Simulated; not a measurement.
# NiH: further runs on the relaxed cell

An exercise on one series of results from a longer session: the logs are not shown, and one member is left open.

Computed with an electronic-structure code (DFT PBE, scalar-relativistic, plane waves, PAW, unless a step's input says otherwise).

2 further runs of the same task are left out: 2 set aside as unsound or not needed.

## The starting structure

Symmetry: Fm-3m, No. 225, cubic system. The conventional cell has a = 3.722 Å, b = 3.722 Å, c = 3.722 Å, α = 90.00°, β = 90.00°, γ = 90.00°. Ni (site symmetry m-3m) is surrounded by 6 H at 1.86 Å. Around H (site symmetry m-3m) lie 6 Ni at 1.86 Å.

As a file:

```
Ni H
1.0
     0.00000    1.86099    1.86099
     1.86099    0.00000    1.86099
     1.86099    1.86099    0.00000
Ni H
1 1
Direct
  0.00000 0.00000 0.00000
  0.50000 0.50000 0.50000
```

It goes back to an entry of the Materials Project, which need not be the stable form.

This cell was relaxed beforehand with the same method: volume 6.45 Å³/atom, gap on the mesh none (metal).

The first run:

The input, input.yaml:

```yaml
crystal:
  lattice:
    - [0.0, 1.8609933599, 1.8609933599]
    - [1.8609933599, 0.0, 1.8609933599]
    - [1.8609933599, 1.8609933599, 0.0]
  atoms:
    - { symbol: Ni, position: [0.0, 0.0, 0.0] }
    - { symbol: H, position: [0.5, 0.5, 0.5] }
basis:
  ecutwfc: 420
kpoints:
  mp_grid: { grid: [20, 20, 20] }
hamiltonian:
  xc: pbesol
scf:
  occupations: { method: gaussian, width: 0.1 }
output:
  forces: true
  stress: true
  eigenvalues: true
relax:
  adjacent_minimum: "off"
  f_tol: 0.005
  max_steps: 50
  cell: { stress_tol: 0.05 }
```

Command:

```
dft run input.yaml --threads 1 --pin off --max-ram 2560MiB --backend cpu --events-out ev --progress --plain --runs-dir out
```

Among the steps run: Relaxing with PBEsol; The cell under PBE+D3(BJ); The cell under LDA.

One table of the session follows, with a row left open; its other results are not shown here.

| functional | a (Å) | b (Å) | c (Å) | volume (Å³/atom) |
| --- | --- | --- | --- | --- |
| PBE | 2.632 | 2.632 | 2.632 | 6.45 |
| PBEsol | 2.595 | 2.595 | 2.595 | 6.18 |
| PBE+D3(BJ) | 2.600 | 2.600 | 2.600 | 6.21 |
| LDA | ? | ? | ? | ? |

**Question.** Estimate the row for LDA.

The run gave: a (Å): 2.570; b (Å): 2.570; c (Å): 2.570; volume (Å³/atom): 6.00. In the column «a (Å)» it is the lowest.

The volumes rise in the order LDA, PBEsol, PBE+D3(BJ), PBE, over 7.4 %. Spin polarisation is off in the runs that give these values; a magnetic solution could lie lower.

Wall time of the runs with 2 atoms in the input, where recorded: PBE cell relaxation, 6.7 s; PBE+D3(BJ) cell relaxation, 15 s; PBEsol cell relaxation, 15 s; LDA cell relaxation, 20 s. They ran on one thread of Intel Xeon Platinum 8488C (Sapphire Rapids). This isn't a like-for-like benchmark. The hosts were shared with other jobs. The program was a development build.
